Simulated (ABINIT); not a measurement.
ReS2:

```xyz
3
Lattice="0.0000 2.8813 2.8813 2.8813 0.0000 2.8813 2.8813 2.8813 0.0000" Properties=species:S:1:pos:R:3 pbc="T T T"
Re    0.0000    0.0000    0.0000
S     1.4407    1.4407    1.4407
S     4.3220    4.3220    4.3220
```

The cell was built by a generator and needn't be a form met in nature.

* Program: ABINIT 10.8.3 (patched build)
* Task: single point
* Functional: PBE
* Potentials or basis: JTH PAW PBE v2.0
* Cutoff: 599 eV
* k mesh: 8 × 8 × 8
* Occupations: fermi-dirac, width 0.05 eV
* Spin: no spin polarisation

On this cell: pressure -0.3 GPa; largest force zero by symmetry; band gap on the k mesh none (metal or under the smearing width).

The same run follows on a disturbed copy (atoms moved at random, drawn with an rms of 0.05 Å):

```
Re S
1.0
     0.00000    2.88133    2.88133
     2.88133    0.00000    2.88133
     2.88133    2.88133    0.00000
Re S
1 2
Direct
  0.99788 0.00594 0.99706
  0.25454 0.24765 0.25591
  0.74821 0.73962 0.75112
```

Problem. What changes?

Solution. The energy (extrapolated to zero smearing) moves by +5.4 meV/atom; pressure -0.1 GPa; largest force 0.415 eV/Å; band gap on the k mesh none (metal or under the smearing width).

Forces in eV/Å, atoms in the order of the input:
```
Re  -0.162  0.296 -0.242
S   -0.087 -0.272 -0.061
S    0.248 -0.024  0.303
```

Stress tensor (GPa, compression positive):
```
-0.10 -0.82 -0.45
-0.82 -0.09 -0.78
-0.45 -0.78 -0.09
```

Of two timed runs behind this (PBE single point; inputs of 3 atoms), the shorter needed 35 s of wall time and the longer 4.6 min, on one thread of Arm Neoverse V1. Launch command: `abinit run.abi > log 2>&1`. The hosts were shared with other jobs, which can slow a run.
